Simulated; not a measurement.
Geometry optimisation: input, command and trajectory.

```yaml
crystal:
  lattice:
    - [-3.4933224554, 3.4933224554, 3.4933224554]
    - [3.4933224554, -3.4933224554, 3.4933224554]
    - [3.4933224554, 3.4933224554, -3.4933224554]
  atoms:
    - { symbol: Ti, position: [0.0, 0.5, 0.5] }
    - { symbol: Ti, position: [0.5, 0.0, 0.5] }
    - { symbol: Ti, position: [0.5, 0.5, 0.0] }
    - { symbol: Te, position: [0.0, 0.0, 0.0] }
    - { symbol: P, position: [0.334, 0.334, 0.334] }
    - { symbol: P, position: [0.666, 0.0, 0.0] }
    - { symbol: P, position: [0.0, 0.0, 0.666] }
    - { symbol: P, position: [0.0, 0.666, 0.0] }
basis:
  ecutwfc: 420
kpoints:
  mp_grid: { grid: [4, 4, 4] }
hamiltonian:
  xc: pbe
scf:
  occupations: { method: gaussian, width: 0.1 }
  lower_state_search: "off"
output:
  forces: true
  stress: true
  eigenvalues: true
relax:
  adjacent_minimum: "off"
  f_tol: 0.04
  max_steps: 70
  cell: { stress_tol: 0.4 }
```

```bash
dft run input.yaml --threads 1 --pin off --max-ram 2560MiB --backend cpu --events-out ev --progress --plain --runs-dir out
```

These are results of an electronic-structure code, DFT PBE, scalar-relativistic, plane waves, PAW, not measurements.

Of 8 frames 8 are shown, positions in Å and forces in eV/Å; the SCF threshold varies from step to step. Steps run on the plane waves of an earlier cell, with a Pulay correction in the pressure. The basis is chosen afresh for the last frame, the zero of the energies, and at times for earlier ones too; energy and pressure can step there, also at an unchanged geometry. Where two frames share a geometry here, they differ by under 2 meV/atom and 0.3 GPa.

```xyz
8
Lattice="-3.4933 3.4933 3.4933 3.4933 -3.4933 3.4933 3.4933 3.4933 -3.4933" Properties=species:S:1:pos:R:3:forces:R:3 pbc="T T T" step=1 free_energy_over_end_meV_per_atom=1592.11 pressure_GPa=17.89
Ti    3.4933    0.0000    0.0000    0.0000    0.0000    0.0000
Ti    0.0000    3.4933    0.0000    0.0000    0.0000    0.0000
Ti    0.0000    0.0000    3.4933    0.0000    0.0000    0.0000
Te    0.0000    0.0000    0.0000    0.0000    0.0000    0.0000
P     1.1668    1.1668    1.1668    7.4084    7.4084    7.4084
P    -2.3266    2.3266    2.3266    7.4084   -7.4084   -7.4084
P     2.3266    2.3266   -2.3266   -7.4084   -7.4084    7.4084
P     2.3266   -2.3266    2.3266   -7.4084    7.4084   -7.4084
8
Lattice="-3.5140 3.5140 3.5140 3.5140 -3.5140 3.5140 3.5140 3.5140 -3.5140" Properties=species:S:1:pos:R:3:forces:R:3 pbc="T T T" step=2 free_energy_over_end_meV_per_atom=764.60 pressure_GPa=-1.81
Ti    3.5140    0.0000    0.0000    0.0000    0.0000    0.0000
Ti    0.0000    3.5140    0.0000    0.0000    0.0000    0.0000
Ti    0.0000    0.0000    3.5140    0.0000    0.0000    0.0000
Te    0.0000    0.0000    0.0000    0.0000    0.0000    0.0000
P     1.2894    1.2894    1.2894    2.6680    2.6680    2.6680
P    -2.2246    2.2246    2.2246    2.6680   -2.6680   -2.6680
P     2.2246    2.2246   -2.2246   -2.6680   -2.6680    2.6680
P     2.2246   -2.2246    2.2246   -2.6680    2.6680   -2.6680
8
Lattice="-3.3458 3.3458 3.3458 3.3458 -3.3458 3.3458 3.3458 3.3458 -3.3458" Properties=species:S:1:pos:R:3:forces:R:3 pbc="T T T" step=3 free_energy_over_end_meV_per_atom=381.73 pressure_GPa=-0.23
Ti    3.3458    0.0000    0.0000    0.0000    0.0000    0.0000
Ti    0.0000    3.3458    0.0000    0.0000    0.0000    0.0000
Ti    0.0000    0.0000    3.3458    0.0000    0.0000    0.0000
Te    0.0000    0.0000    0.0000    0.0000    0.0000    0.0000
P     1.3320    1.3320    1.3320    1.8308    1.8308    1.8308
P    -2.0138    2.0138    2.0138    1.8308   -1.8308   -1.8308
P     2.0138    2.0138   -2.0138   -1.8308   -1.8308    1.8308
P     2.0138   -2.0138    2.0138   -1.8308    1.8308   -1.8308
8
Lattice="-3.2128 3.2128 3.2128 3.2128 -3.2128 3.2128 3.2128 3.2128 -3.2128" Properties=species:S:1:pos:R:3:forces:R:3 pbc="T T T" step=4 free_energy_over_end_meV_per_atom=160.54 pressure_GPa=4.03
Ti    3.2128    0.0000    0.0000    0.0000    0.0000    0.0000
Ti    0.0000    3.2128    0.0000    0.0000    0.0000    0.0000
Ti    0.0000    0.0000    3.2128    0.0000    0.0000    0.0000
Te    0.0000    0.0000    0.0000    0.0000    0.0000    0.0000
P     1.3851    1.3851    1.3851    1.1884    1.1884    1.1884
P    -1.8277    1.8277    1.8277    1.1884   -1.1884   -1.1884
P     1.8277    1.8277   -1.8277   -1.1884   -1.1884    1.1884
P     1.8277   -1.8277    1.8277   -1.1884    1.1884   -1.1884
8
Lattice="-3.1625 3.1625 3.1625 3.1625 -3.1625 3.1625 3.1625 3.1625 -3.1625" Properties=species:S:1:pos:R:3:forces:R:3 pbc="T T T" step=5 free_energy_over_end_meV_per_atom=46.65 pressure_GPa=4.44
Ti    3.1625    0.0000    0.0000    0.0000    0.0000    0.0000
Ti    0.0000    3.1625    0.0000    0.0000    0.0000    0.0000
Ti    0.0000    0.0000    3.1625    0.0000    0.0000    0.0000
Te    0.0000    0.0000    0.0000    0.0000    0.0000    0.0000
P     1.4680    1.4680    1.4680    0.5400    0.5400    0.5400
P    -1.6945    1.6945    1.6945    0.5400   -0.5400   -0.5400
P     1.6945    1.6945   -1.6945   -0.5400   -0.5400    0.5400
P     1.6945   -1.6945    1.6945   -0.5400    0.5400   -0.5400
8
Lattice="-3.1980 3.1980 3.1980 3.1980 -3.1980 3.1980 3.1980 3.1980 -3.1980" Properties=species:S:1:pos:R:3:forces:R:3 pbc="T T T" step=6 free_energy_over_end_meV_per_atom=0.57 pressure_GPa=-1.43
Ti    3.1980    0.0000    0.0000    0.0000    0.0000    0.0000
Ti    0.0000    3.1980    0.0000    0.0000    0.0000    0.0000
Ti    0.0000    0.0000    3.1980    0.0000    0.0000    0.0000
Te    0.0000    0.0000    0.0000    0.0000    0.0000    0.0000
P     1.5902    1.5902    1.5902    0.0356    0.0356    0.0356
P    -1.6079    1.6079    1.6079    0.0356   -0.0356   -0.0356
P     1.6079    1.6079   -1.6079   -0.0356   -0.0356    0.0356
P     1.6079   -1.6079    1.6079   -0.0356    0.0356   -0.0356
8
Lattice="-3.1860 3.1860 3.1860 3.1860 -3.1860 3.1860 3.1860 3.1860 -3.1860" Properties=species:S:1:pos:R:3:forces:R:3 pbc="T T T" step=7 free_energy_over_end_meV_per_atom=-0.65 pressure_GPa=-0.20
Ti    3.1860    0.0000    0.0000    0.0000    0.0000    0.0000
Ti    0.0000    3.1860    0.0000    0.0000    0.0000    0.0000
Ti    0.0000    0.0000    3.1860    0.0000    0.0000    0.0000
Te    0.0000    0.0000    0.0000    0.0000    0.0000    0.0000
P     1.5928    1.5928    1.5928    0.0007    0.0007    0.0007
P    -1.5932    1.5932    1.5932    0.0007   -0.0007   -0.0007
P     1.5932    1.5932   -1.5932   -0.0007   -0.0007    0.0007
P     1.5932   -1.5932    1.5932   -0.0007    0.0007   -0.0007
8
Lattice="-3.1860 3.1860 3.1860 3.1860 -3.1860 3.1860 3.1860 3.1860 -3.1860" Properties=species:S:1:pos:R:3:forces:R:3 pbc="T T T" step=8 free_energy_over_end_meV_per_atom=0.00 pressure_GPa=-0.20
Ti    3.1860    0.0000    0.0000    0.0000    0.0000    0.0000
Ti    0.0000    3.1860    0.0000    0.0000    0.0000    0.0000
Ti    0.0000    0.0000    3.1860    0.0000    0.0000    0.0000
Te    0.0000    0.0000    0.0000    0.0000    0.0000    0.0000
P     1.5928    1.5928    1.5928    0.0007    0.0007    0.0007
P    -1.5932    1.5932    1.5932    0.0007   -0.0007   -0.0007
P     1.5932    1.5932   -1.5932   -0.0007   -0.0007    0.0007
P     1.5932   -1.5932    1.5932   -0.0007    0.0007   -0.0007
```

The start puts this composition into another compound's structure type, which needn't suit it. At the end the space group is Im-3m (tolerance 0.05 Å).

It took 44 s on 1 thread of Arm Neoverse V2 (shared host), peak memory 0.41 GiB.

The k mesh is coarse.